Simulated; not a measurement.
A sheet of ZrTeSe under strain

A free-standing layer, 3 atoms in a cell of 3.767 × 3.767 Å at 120° (1H type), 3.55 Å between its outer nuclei, built from a prototype, its stability not tested in these runs. The program: PBE+D3(BJ), PAW, 420 eV, 12×12×1 mesh. It is strained by x per cent equally along both axes, atoms relaxed; y is the tensile stress along x per length. The small cell can't ripple, as a free sheet would under compression.

| x (%) | y (N/m) |
| --- | --- |
| -4.0 | -3.04 |
| -2.0 | ? |
| 0.0 | 0.00 |
| 2.0 | 1.61 |
| 4.0 | 3.00 |
| 7.0 | 4.75 |

Fit y = c1 x + c2 x² to the other rows, give the stiffness, and predict the missing row.

Least squares on the rows shown. y = 0.7463 x − 0.007986 x². The stiffness C11 + C12 is 100 c1 = 75 N/m, and the parabola would peak at x = 47 %, far outside the rows, so that is no strength. With a term in x³ added, the coefficient of x becomes 0.7955, 7 % more, which shows how far this figure hangs on the form. At x = -2.0 the fit asked for gives -1.52 N/m. The run gave -1.83 N/m, so the fit is 0.31 N/m too high, 4 % of the span of the series, against an rms of 0.12 N/m on the fitted rows. With a term in x³ added, a fit to the same known rows predicts -1.57 N/m, no real gain. The records add, with no proof that it causes the miss: the gap is open there and closed in the run one row up.

Where the gap has closed, the smearing of 0.02 eV or less is narrow for a metal on this mesh.

Wall time of the runs with 3 atoms in the input, where recorded: PBE+D3(BJ) relaxation (5 runs), 37 to 52 s each; PBE+D3(BJ) cell relaxation, 54 s. They ran on one thread (processor not recorded). The times give a sense of scale, and aren't a controlled comparison. The program was a development build.
